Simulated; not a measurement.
PbI₂: relaxed-ion elastic tensor

Computed with DFT LDA, scalar-relativistic, plane waves, PAW. Cutoff 420 eV, 6×6×6 k-points (Γ-centred), fixed occupations. No spin polarisation.

The cell is fixed (symmetry leaves no force on the atoms) and stands under 0.2 GPa:
```
Pb I
1.0
     0.00000    3.84170    3.84170
     3.84170    0.00000    3.84170
     3.84170    3.84170    0.00000
Pb I
1 2
Direct
  0.00000 0.00000 0.00000
  0.25000 0.25000 0.25000
  0.75000 0.75000 0.75000
```

The cell is the ideal cubic fluorite prototype; this isn't the usual structure of the compound. Spin–orbit coupling is left out, which can shift energies with elements as heavy as these.

Task: Give the relaxed-ion elastic constants (GPa, Voigt order xx yy zz yz xz xy, on the axes of the cell above).

Result:
C11 = 67.8, C12 = 18.1, C13 = 18.1, C22 = 67.8, C23 = 18.1, C33 = 67.8, C44 = 3.5, C55 = 3.5, C66 = 3.5 GPa; the others vanish.

Task: Is the crystal stable against homogeneous strain?

Result: Yes: the least eigenvalue of the tensor is 3.5 GPa.

Task: And the moduli of a polycrystal (Hill averages)?

Result: B = 35 GPa, G = 9 GPa, E = 24 GPa, ν = 0.38.

Timing: the LDA elastic-constant run behind this (3 atoms in its input) took 2.2 min of wall time on one thread (processor not recorded). Launch command: `dft run input.yaml --threads 1 --pin off --max-ram 1228MiB --backend cpu --events-out ev --progress --plain --runs-dir out`. The program was a development build.
